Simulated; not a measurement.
**Kick test of a cell of RhSe2**

The cell was reached from a generator's guess, though it ends in a space group that the part of the Crystallography Open Database at hand lists for this formula.

Method: DFT PBE, scalar-relativistic, plane waves, PAW. Plane waves to 420 eV, a k mesh through Γ of 6×6×6 on the computed 12-atom cell and Gaussian smearing (0.10 eV); no spin polarisation.

The cell below (12 atoms, space group Pa-3 (No. 205)) is relaxed within its symmetry.

```yaml
crystal:
  lattice:
    - [6.08178, 0.00000, 0.00000]
    - [0.00000, 6.08178, 0.00000]
    - [0.00000, 0.00000, 6.08178]
  atoms:
    - { symbol: Rh, position: [0.50000, 0.50000, 0.00000] }
    - { symbol: Rh, position: [0.00000, 0.50000, 0.50000] }
    - { symbol: Rh, position: [0.50000, 0.00000, 0.50000] }
    - { symbol: Rh, position: [0.00000, 0.00000, 0.00000] }
    - { symbol: Se, position: [0.62277, 0.62277, 0.62277] }
    - { symbol: Se, position: [0.37723, 0.37723, 0.37723] }
    - { symbol: Se, position: [0.62277, 0.87723, 0.12277] }
    - { symbol: Se, position: [0.37723, 0.12277, 0.87723] }
    - { symbol: Se, position: [0.87723, 0.12277, 0.62277] }
    - { symbol: Se, position: [0.12277, 0.87723, 0.37723] }
    - { symbol: Se, position: [0.12277, 0.62277, 0.87723] }
    - { symbol: Se, position: [0.87723, 0.37723, 0.12277] }
```

For the test it was strained at random (σ = 1.5 % a component), the atoms were moved at random (σ = 0.15 Å), and all was relaxed again on a coarse 4×4×4 mesh (in the run’s order of axes) with 0.20 eV smearing, with no symmetry imposed.

Task: Does it come back?

Result: It returns, within 1 meV/atom of the unmoved cell on that mesh and with the same symmetry when read at 0.1 Å. So it is stable against the distortions that fit this cell and that this random move excites. Modes that don't fit the cell aren't tested.

Wall times with 12 atoms in the input, where recorded: PBE single point, 12 s; PBE cell relaxation (2 runs), 2.3 to 8.6 min each. They ran on one thread of Intel Xeon 6975P-C (Granite Rapids). Launch command: `dft run input.yaml --threads 1 --pin off --max-ram 2560MiB --backend cpu --events-out ev --progress --plain --runs-dir out`. This isn't a like-for-like benchmark. The hosts were shared, so the times are rough. The program was a development build.
